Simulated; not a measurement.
## A trial form of CdTe5

All numbers below come from an electronic-structure code, DFT PBE, scalar-relativistic, plane waves, PAW. Cutoff 420 eV, Gaussian smearing, Γ-centred meshes. Cell and atoms relax first on a coarse mesh and then on a finer one. In between, the cell is made exact in the group found at 0.06 Å. In metals the finer mesh still leaves noise of several meV/atom or more. The steps can't lower the symmetry of their start. No spin polarisation.

A trial structure of CdTe5 was built thus: random cell by space group and Wyckoff sites (P6/mmm, No. 191). Its size is a rough estimate.

Space group P6/mmm (No. 191). a = 6.150 Å, b = 6.150 Å, c = 6.580 Å, α = 90.00°, β = 90.00°, γ = 120.00°
| atom | site | symmetry | x | y | z |
| --- | --- | --- | --- | --- | --- |
| Cd | 1b | 6/mmm | 0.0000 | 0.0000 | 0.5000 |
| Te | 3g | mmm | 0.5000 | 0.0000 | 0.5000 |
| Te | 2c | -6m2 | 0.3333 | 0.6667 | 0.0000 |

Formation energies are uncorrected and refer to the elements' standard structures at the same level.

Problem. Describe the relaxed structure.

Solution. The symmetry stays P6/mmm (No. 191). The volume per atom grows by 7.5 %, from 35.9 to 38.6 Å³. The shortest distance goes from 3.08 Å (Cd–Te and Te–Te) to 3.10 Å (Te–Te). The ratio c/a of the conventional cell changes by a factor of 0.47. The energy falls by about 0.45 eV/atom (the start's value is from the coarse mesh). Conventional cell: a = 8.084 Å, c = 4.095 Å. Cd has 6 Te at 4.04 Å and 2 Cd at 4.09 Å (long contacts); Te on a site of symmetry mmm is surrounded by 4 Te at 3.10 Å, 2 Cd at 4.04 Å and 6 Te at 4.04–4.09 Å; Te on a site of symmetry -6m2 is surrounded by 6 Te at 3.10 Å.

```
CELL_PARAMETERS angstrom
8.08445 0.00000 0.00000
-4.04222 7.00134 0.00000
0.00000 0.00000 4.09457
ATOMIC_POSITIONS crystal
Cd 0.00000 0.00000 0.50000
Te 0.50000 0.00000 0.50000
Te 0.00000 0.50000 0.50000
Te 0.50000 0.50000 0.50000
Te 0.33333 0.66667 0.00000
Te 0.66667 0.33333 0.00000
```

Problem. Give its energy and gap.

Solution.

| Quantity | Value |
| --- | --- |
| Energy over the elements | +0.24 eV/atom |
| Gap on the 6×6×10 mesh of the 6-atom cell | 0 eV (a metal) |

It can't be a ground state, since the elements alone are lower.

The last run used Gaussian smearing of 0.10 eV. These runs have no spin–orbit coupling, which can matter for Te. The reference form of Te is held partly by dispersion forces, which this level lacks. A structure relaxed within its symmetry needn't be a true minimum. In all, the 4 runs took 3.6 min on 1 thread of Intel(R) Xeon(R) 6975P-C (Granite Rapids), on a shared host. Another cell of CdTe5 relaxed alike, in R32, lies 176 meV/atom lower, so this cell isn't the stable form at this level.
